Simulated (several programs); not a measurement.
**What each method gives for AlP (honeycomb monolayer)**

AlP as a honeycomb monolayer, relaxed with r2SCAN in the unnamed code, was computed with several methods. The sheet's in-plane cell has a = 3.918 Å, b = 3.918 Å (γ = 120.0°), and its outermost atoms lie 0.00 Å apart along the normal. Around Al lie 3 P at 2.26 Å; around P lie 3 Al at 2.26 Å. Values at 0 K without nuclear motion; spin polarisation is off, and the phase may be a hypothetical one.

```
Al P
1.0
     3.91773    0.00000    0.00000
    -1.95887    3.39286    0.00000
     0.00000    0.00000   24.60000
Al P
1 1
Cartesian
  0.0000 2.2619 8.1992
  1.9589 1.1310 8.2008
```
Periodic in the plane only; c spans the vacuum.

Gaps and times are for a single point on this cell. Times are rough, from shared hosts (AMD EPYC 7R13 Processor; Arm Neoverse V2; NVIDIA H100 80GB HBM3), and each method has its own mesh and cell size. A dagger marks a closed or tiny gap in a crystal that DFT finds insulating: a failure of the method or a wrong SCF state. PM6 (MOPAC), PM7 (MOPAC), GFN1-xTB (tblite), GFN2-xTB (tblite) treat a cluster of cells at its zone centre, which samples few k points: where these miss a band edge, the gap comes out too large for that reason alone. Gaps from k meshes are read at a limited set of points (mesh, symmetry points, PBE's band edges), so each method's own least gap may be somewhat smaller. xTB and the PM methods were fitted mostly to molecules, and can miss a solid's gap by electronvolts. Minimal bases can be far off for gaps. Times of the plane-wave ladder aren't listed, since it ran on unlike processors and cards. GLLB-SC's gap includes the derivative discontinuity. d marks a direct gap, i an indirect one (no mark: not told apart), a dash a value that wasn't computed or didn't pass its checks.

```json
{"method": "PM7 (MOPAC)", "kind": "semi-empirical", "gap (eV)": "9.55", "atoms computed": "cluster", "processor time": "–"}
{"method": "PM6 (MOPAC)", "kind": "semi-empirical", "gap (eV)": "6.62", "atoms computed": "cluster", "processor time": "–"}
{"method": "GFN1-xTB (tblite)", "kind": "tight binding", "gap (eV)": "0.00†", "atoms computed": "cluster", "processor time": "–"}
{"method": "GFN2-xTB (tblite)", "kind": "tight binding", "gap (eV)": "1.58", "atoms computed": "cluster", "processor time": "–"}
{"method": "light PBE (260 eV and a coarse mesh)", "kind": "light plane-wave", "gap (eV)": "2.39 i", "atoms computed": "2", "processor time": "1.9 s"}
{"method": "PBE/single zeta (GPAW)", "kind": "small basis", "gap (eV)": "1.99 i", "atoms computed": "2", "processor time": "–"}
{"method": "PBE", "kind": "semilocal", "gap (eV)": "2.37 i", "atoms computed": "2", "processor time": "–"}
{"method": "LDA", "kind": "semilocal", "gap (eV)": "2.22 i", "atoms computed": "2", "processor time": "–"}
{"method": "PBE0", "kind": "hybrid", "gap (eV)": "3.93 i", "atoms computed": "2", "processor time": "–"}
{"method": "r2SCAN", "kind": "semilocal", "gap (eV)": "2.81 i", "atoms computed": "2", "processor time": "–"}
{"method": "GLLB-SC (GPAW)", "kind": "model potential", "gap (eV)": "4.44", "atoms computed": "2", "processor time": "–"}
{"method": "r2SCANh", "kind": "hybrid", "gap (eV)": "3.35 i", "atoms computed": "2", "processor time": "–"}
{"method": "Hartree-Fock", "kind": "exact exchange", "gap (eV)": "8.01 i", "atoms computed": "2", "processor time": "–"}
{"method": "HSE06", "kind": "hybrid", "gap (eV)": "3.22 i", "atoms computed": "2", "processor time": "–"}
```

Against HSE06 (3.22 eV) and with closed or daggered gaps left aside, the nearest gap at the points sampled is that of r2SCANh (+0.13 eV) and the farthest that of PM7 (MOPAC) (+6.33 eV). HSE06 is only a yardstick of convenience, and nearness to it can be luck.
